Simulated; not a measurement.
CaTiO₃ in the cubic perovskite structure, relaxed with r2SCAN. The symmetry is Pm-3m (No. 221, cubic); a = 3.852 Å in the conventional setting, 11.43 Å³ an atom. Ca has 12 O at 2.72 Å; Ti has 6 O at 1.93 Å; O has 2 Ti at 1.93 Å and 4 Ca at 2.72 Å.

The axes x, y and z are those of this cell:
```
Ca Ti O
1.0
     3.85202    0.00000    0.00000
     0.00000    3.85202    0.00000
     0.00000    0.00000    3.85202
Ca Ti O
1 1 3
Direct
  0.00000 0.00000 0.00000
  0.50000 0.50000 0.50000
  0.50000 0.50000 0.00000
  0.50000 0.00000 0.50000
  0.00000 0.50000 0.50000
```

Unstrained: The PBE gap is indirect, 1.933 eV (R to Γ), below the direct gap of 2.376 eV at Γ. r2SCAN gives an indirect gap of 2.324 eV, from R to Γ; the least direct gap is 2.795 eV at Γ. With HSE06 the valence top lies at R and the conduction bottom at Γ, 3.395 eV higher; the smallest vertical gap, at Γ, is 3.904 eV. Meshes: PBE 6×6×6, r2SCAN 6×6×6, HSE06 4×4×4. Strains are changes of length per length. After each strain the atoms were relaxed again with r2SCAN within the symmetry that the strain leaves, so tilts or polar shifts that break it weren't tested; points keep the names that they have in the unstrained zone. Spin-unpolarised throughout. Whether this structure exists isn't addressed.

**Question.** Apply isotropic -4.0 % on every length. How far does the gap move, against the unstrained cell?

**Answer.** PBE: the gap goes from 1.933 to 2.128 eV (+0.195 eV). r2SCAN: the gap goes from 2.324 to 2.562 eV (+0.238 eV). HSE06: the gap goes from 3.395 to 3.653 eV (+0.258 eV). The r2SCAN energy rises by 114.6 meV an atom.

**Question.** Apply isotropic -3.0 % on every length. How far does the gap move, against the unstrained cell?

**Answer.** PBE: the gap goes from 1.933 to 2.084 eV (+0.151 eV). r2SCAN: the gap goes from 2.324 to 2.507 eV (+0.183 eV). HSE06: the gap goes from 3.395 to 3.594 eV (+0.199 eV). The r2SCAN energy rises by 62.4 meV an atom.

**Question.** Apply isotropic +1.0 % on every length. How far does the gap move, against the unstrained cell?

**Answer.** PBE: the gap goes from 1.933 to 1.878 eV (-0.055 eV). r2SCAN: the gap goes from 2.324 to 2.260 eV (-0.064 eV). HSE06: the gap goes from 3.395 to 3.322 eV (-0.073 eV). The r2SCAN energy rises by 6.0 meV an atom.

**Question.** Estimate what isotropic -1.0 % on every length does to the gap.

**Answer.** PBE: the gap goes from 1.933 to 1.985 eV (+0.052 eV). r2SCAN: the gap goes from 2.324 to 2.387 eV (+0.063 eV). HSE06: the gap goes from 3.395 to 3.464 eV (+0.069 eV). The r2SCAN energy rises by 6.5 meV an atom.

**Question.** Apply isotropic +2.0 % on every length. How far does the gap move, against the unstrained cell?

**Answer.** PBE: the gap goes from 1.933 to 1.824 eV (-0.109 eV). r2SCAN: the gap goes from 2.324 to 2.194 eV (-0.130 eV). HSE06: the gap goes from 3.395 to 3.249 eV (-0.146 eV). The r2SCAN energy rises by 23.3 meV an atom.

**Question.** Estimate what isotropic +3.0 % on every length does to the gap.

**Answer.** PBE: the gap goes from 1.933 to 1.768 eV (-0.165 eV). r2SCAN: the gap goes from 2.324 to 2.127 eV (-0.197 eV). HSE06: the gap goes from 3.395 to 3.174 eV (-0.221 eV). The r2SCAN energy rises by 50.9 meV an atom.

**Question.** Apply isotropic -2.0 % on every length. How far does the gap move, against the unstrained cell?

**Answer.** PBE: the gap goes from 1.933 to 2.036 eV (+0.103 eV). r2SCAN: the gap goes from 2.324 to 2.448 eV (+0.124 eV). HSE06: the gap goes from 3.395 to 3.531 eV (+0.136 eV). The r2SCAN energy rises by 26.9 meV an atom.

**Question.** Estimate what isotropic +4.0 % on every length does to the gap.

**Answer.** PBE: the gap goes from 1.933 to 1.712 eV (-0.221 eV); the edges go from R → Γ to (0.490, -1/2, -1/2) → Γ. r2SCAN: the gap goes from 2.324 to 2.060 eV (-0.264 eV). HSE06: the gap goes from 3.395 to 3.097 eV (-0.298 eV); the edges go from R → Γ to (0.490, -1/2, -1/2) → Γ. The r2SCAN energy rises by 87.7 meV an atom.

Where an edge lies off the special points, it is a point of the mesh or the k point where a search put PBE's edge or least direct gap, reused for the other functionals, whose own edges may lie a little apart.

Coordinates of k points refer to the reciprocal vectors of the primitive cell of the runs.

The meshes of the hybrids are coarse, so their gaps aren't converged to the digits shown.

Wall times with 5 atoms in the input: PBE single point (9 runs), 0.94 to 1.2 s each on 2 threads; r2SCAN single point (9 runs), 2 to 2.6 s each on 2 threads; HSE06 single point (9 runs), 17 to 27 s each on one NVIDIA H100 GPU, with 2 threads. They ran on 2 threads of AMD EPYC 7R13 (Zen 3), plus one NVIDIA H100 GPU for 9 of the runs. Each time covers all that its run computed. The hosts were shared, so the times are rough. The program was a development build.
